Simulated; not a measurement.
The elements of this relaxed trial crystal are hidden behind letters.

```
lattice vectors (Å)
   4.5375    0.0000    0.0000
  -2.2688    3.9296    0.0000
   0.0000    0.0000   14.9108
fractional positions
X 0.3333 0.6667 0.0049
X 0.3333 0.6667 0.4954
X 0.6667 0.3333 0.7503
Z 0.6667 0.3333 0.2504
Q 0.3333 0.6667 0.1948
Q 0.3333 0.6667 0.6845
Q 0.6667 0.3333 0.4305
Q 0.6667 0.3333 0.9392
```

Level of theory: DFT PBE, scalar-relativistic, plane waves, PAW. Cutoff 420 eV, Γ-centred 6×6×2 mesh (8-atom cell), Gaussian smearing of 0.02 eV, no spin polarisation.

```
Space group                              : P3m1 (No. 156)
Conventional cell                        : a = 4.538 Å, c = 14.911 Å
Volume per atom                          : 33.23 Å³
Density                                  : 4.05 g/cm³
Energy over the elements                 : −0.765 eV/atom
Gap on the 6×6×2 mesh of the 8-atom cell : 1.48 eV
```

Energies are uncorrected and count from the elements' standard states at the same level.

Question: X is an s-block element of period 3, Z is a d-block element of period 4 and Q is a p-block element of period 5. Which elements are they?

Answer: X = Mg, Z = Zn, Q = Te, so the formula is Mg3ZnTe4. Density times volume gives a mean mass of 4.05 × 33.23/1.6605 = 81.0 u per atom, and this set has 81.1 u. Around Mg on its first site lie 4 Te at 2.80–2.83 Å; Zn has 4 Te at 2.69–2.75 Å; around Te on its first site lie 3 Zn at 2.75 Å and 1 Mg at 2.83 Å; 5 more sites not described. Other sets within the hints have nearly the same mass, so mass alone doesn't settle it; this one was computed.

Spin–orbit coupling, which can matter for Te, is left out. Kohn–Sham gaps at this level usually fall short of measured ones. The missing spin–orbit coupling can work the other way here. Symmetry constrained the relaxation, so the result can be a saddle point.

Wall time of the runs with 8 atoms in the input, where recorded: PBE single point, 8.1 s; PBE cell relaxation (2 runs), 46 to 52 s each. They ran on one thread of Intel Xeon 6975P-C (Granite Rapids). Launch command: `dft run input.yaml --threads 1 --pin off --max-ram 2560MiB --backend cpu --events-out ev --progress --plain --runs-dir out`. Each time covers all that its run computed. The hosts were shared, so the times are rough. The program was a development build.
